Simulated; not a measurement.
All numbers below come from DFT PBE, scalar-relativistic, plane waves, PAW. All cells share a 420 eV cutoff and Γ-centred k meshes spaced about 0.3 Å⁻¹ or finer (0.25 for metals, 2π included). Collinear spin where magnetic atoms keep a moment.

Relaxed structures of WCl₅, with energies over the first row. Coordination counts Cl atoms around W (those within 1.25 times the shortest such distance or 1.15 times the sum of covalent radii).

```csv
#,form,sites,V (Å³/atom),coordination,ΔE (meV/atom),moments
1,P-1,"W 2i; Cl 2i, 2i, 2i, 2i, 2i",33.7,W 6,0,no moments
2,P6_3/mmc,"W 2c; Cl 6h, 4f",38.4,W 5,33,ferromagnetic moments up to 0.5 μB
3,I4,"W 2a; Cl 8c, 2a",40.1,W 5,47,ferromagnetic moments up to 0.5 μB
```

A further structure, relaxed alike (ferromagnetic moments up to 0.5 μB):

```xyz
6
Lattice="-4.5929 4.5929 2.4133 4.5929 -4.5929 2.4133 4.5929 4.5929 -2.4133" Properties=species:S:1:pos:R:3 pbc="T T T"
W     0.0000    0.0000    0.0000
Cl    4.0852    2.3427    2.4133
Cl    6.9356    0.5076    0.0000
Cl    0.5076    2.2502    0.0000
Cl   -2.3427    4.0852    2.4133
Cl    0.0000    0.0000    2.4133
```

**Question.** Where does it fall in the ranking, and at what energy?

**Answer.** It is the highest, 105 meV/atom above row 1, with space group I4/m (No. 87) and 33.9 Å³/atom. Counting Cl atoms around W, this cell and row 1 both have W 6. W is surrounded by 6 Cl at 2.31–2.41 Å; Cl on a site of symmetry m is surrounded by 1 W at 2.31 Å; Cl on a site of symmetry 4/m has 2 W at 2.41 Å.

For metals, differences of a few meV/atom aren't resolved. No dispersion correction is applied, so the spacing and binding between layers, chains or molecules are poorly described (P-1, P6_3/mmc, I4, I4/m), and this can change margins and order among such cells. Spin–orbit coupling, which can matter for W, is left out. Another magnetic order may lie lower. With atoms moved at random, row 1 came back. Row 2, row 3 and the further cell had no clear such test and can be saddle points.

Time and hardware: 4 of the runs behind this (PBE cell relaxation; inputs of 6 to 12 atoms) needed 2.5 to 13 min of wall time each, on 1 to 4 threads of Intel Xeon at 2.7 GHz. Launch command of the longest: `dft run input.yaml --threads 1 --pin off --max-ram 2560MiB --backend cpu --events-out ev --progress --plain --runs-dir out`. The hosts were shared, and the program was a development build.
